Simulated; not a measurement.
The calculation used an electronic-structure code, DFT PBE, scalar-relativistic, plane waves, PAW. Several structures of Ga₂SbN₃ were relaxed, and the powder pattern of one of them was computed from 10° to 70° in 2θ (λ = 1.5406 Å; lines under 1 % are left out).

Cu Kα1 powder pattern (kinematic, no thermal factors).
2θ (°) (relative intensity): 17.06 (2), 23.81 (23), 30.07 (24), 30.94 (26), 32.23 (42), 34.22 (100), 34.52 (5), 35.00 (25), 35.54 (3), 36.69 (3), 39.18 (3), 44.66 (10), 45.28 (15), 47.03 (3), 47.94 (4), 48.73 (4), 49.40 (2), 50.93 (3), 52.64 (7), 52.86 (12), 54.49 (19), 57.16 (5), 58.16 (3), 58.75 (21), 59.02 (1), 59.26 (7), 62.16 (3), 62.52 (6), 63.27 (11), 64.74 (17), 64.97 (9), 66.90 (8), 67.25 (1), 67.25 (2), 67.43 (2), 69.96 (4)

Task: Which structure gives it?
A.

Space group Cmc2_1 (No. 36). a = 10.384 Å, b = 5.776 Å, c = 5.551 Å, α = 90.00°, β = 90.00°, γ = 90.00°
```json
{"atom": "Ga", "site": "8b", "symmetry": "1", "x": "0.8237", "y": "0.3280", "z": "0.0024"}
{"atom": "Sb", "site": "4a", "symmetry": "m..", "x": "0.0000", "y": "0.7969", "z": "0.0569"}
{"atom": "N", "site": "8b", "symmetry": "1", "x": "0.8040", "y": "0.6311", "z": "0.1550"}
{"atom": "N", "site": "4a", "symmetry": "m..", "x": "0.0000", "y": "0.1773", "z": "0.9551"}
```

B.

Space group Cc (No. 9). a = 5.761 Å, b = 11.010 Å, c = 5.606 Å, α = 90.00°, β = 111.03°, γ = 90.00°
| atom | site | symmetry | x | y | z |
| --- | --- | --- | --- | --- | --- |
| Ga | 4a | 1 | 0.4997 | 0.2638 | 0.4963 |
| Ga | 4a | 1 | 0.0038 | 0.0847 | 0.4967 |
| Sb | 4a | 1 | 0.4971 | 0.1007 | 0.0147 |
| N | 4a | 1 | 0.3622 | 0.2738 | 0.1187 |
| N | 4a | 1 | 0.8523 | 0.3626 | 0.1315 |
| N | 4a | 1 | 0.4099 | 0.4220 | 0.6172 |

C.

Space group Imm2 (No. 44). a = 3.257 Å, b = 10.685 Å, c = 4.760 Å, α = 90.00°, β = 90.00°, γ = 90.00°
```json
{"atom": "Ga", "site": "4d", "symmetry": "m..", "x": "0.0000", "y": "0.3272", "z": "0.9974"}
{"atom": "Sb", "site": "2a", "symmetry": "mm2", "x": "0.0000", "y": "0.0000", "z": "0.0174"}
{"atom": "N", "site": "2b", "symmetry": "mm2", "x": "0.5000", "y": "0.0000", "z": "0.6900"}
{"atom": "N", "site": "4d", "symmetry": "m..", "x": "0.5000", "y": "0.3072", "z": "0.7739"}
```

Result: A. Its strongest line, at 2θ = 34.22°, has d = λ/(2 sin θ) = 2.618 Å and is the (3 1 1) reflection of the conventional Cmc2_1 cell with a = 10.384 Å, b = 5.776 Å, c = 5.551 Å. The others have their strongest lines at 30.9° (B); 31.3° (C).

The cells needn't be stable.
